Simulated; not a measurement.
Theory: DFT PBE, scalar-relativistic, plane waves, PAW. All cells share a 420 eV cutoff and Γ-centred k meshes spaced about 0.3 Å⁻¹ or finer (0.25 for metals, 2π included). No spin polarisation.

All energies are static (0 K, no zero-point motion).

Two forms of Na₄IN were relaxed alike.

A.

Space group P4/mmm (No. 123). a = 4.625 Å, b = 4.625 Å, c = 8.084 Å, α = 90.00°, β = 90.00°, γ = 90.00°
```json
{"atom": "Na", "site": "2f", "symmetry": "mmm.", "x": "0.5000", "y": "0.0000", "z": "0.0000"}
{"atom": "Na", "site": "2g", "symmetry": "4mm", "x": "0.0000", "y": "0.0000", "z": "0.2870"}
{"atom": "I", "site": "1d", "symmetry": "4/mmm", "x": "0.5000", "y": "0.5000", "z": "0.5000"}
{"atom": "N", "site": "1a", "symmetry": "4/mmm", "x": "0.0000", "y": "0.0000", "z": "0.0000"}
```

B.

Space group P4/mmm (No. 123). a = 4.378 Å, b = 4.378 Å, c = 7.562 Å, α = 90.00°, β = 90.00°, γ = 90.00°
| atom | site | symmetry | x | y | z |
| --- | --- | --- | --- | --- | --- |
| Na | 4i | 2mm. | 0.5000 | 0.0000 | 0.6773 |
| I | 1a | 4/mmm | 0.0000 | 0.0000 | 0.0000 |
| N | 1d | 4/mmm | 0.5000 | 0.5000 | 0.5000 |

**Question.** Which is lower in energy, and by how much?

**Answer.** They are level within the accuracy (5 meV/atom apart, with A the lower in these runs). A has space group P4/mmm (No. 123), 28.8 Å³/atom and no gap on its mesh; B has space group P4/mmm (No. 123), 24.2 Å³/atom and no gap. Counting I or N atoms around Na (for each partner element, those within 1.25 times its shortest distance or 1.15 times the sum of covalent radii, where it is the nearest in units of that sum or under 1.3; a plus sign parts groups by distance over the sum of covalent radii; a slash parts the counts of unlike sites), A has Na 2/1+4 and B has Na 4. In A, Na on a site of symmetry mmm is surrounded by 2 N at 2.31 Å and 8 Na at 3.27–3.28 Å; I is surrounded by 8 Na at 3.70 Å; N has 6 Na at 2.31–2.32 Å; 1 more site not described. In B, Na is surrounded by 2 N at 2.57 Å, 1 Na at 2.68 Å, 4 Na at 3.10 Å and 2 I at 3.28 Å; I has 8 Na at 3.28 Å; N has 8 Na at 2.57 Å. Both come from trial cells of a structure search, whose lowest cell (R-3m, 25.0 Å³/atom) lies 22 meV/atom below the lower of the two.

These runs have no spin–orbit coupling, which can matter for I. The zero gap of P4/mmm at 28.8 Å³/atom, P4/mmm at 24.2 Å³/atom may come from the functional, which often closes small gaps, or the cell may be a true semimetal. Trial moments fell under 0.15 μB along the way in P4/mmm; another start might hold them. Cells relaxed within their symmetry can be saddle points. Some structure types and database cells were kept out of the candidates from the start, so a known form may be missing.

Wall-clock times with 6 atoms in the input, where recorded: PBE single point (4 runs), 5.9 to 6.3 s each; PBE cell relaxation (3 runs), 21 to 87 s each. They ran on one thread of AMD EPYC 9R45 (Zen 5). Launch command: `dft run input.yaml --threads 1 --pin off --max-ram 2560MiB --backend cpu --events-out ev --progress --plain --runs-dir out`. This isn't a like-for-like benchmark. The hosts were shared with other jobs. The program was a development build.
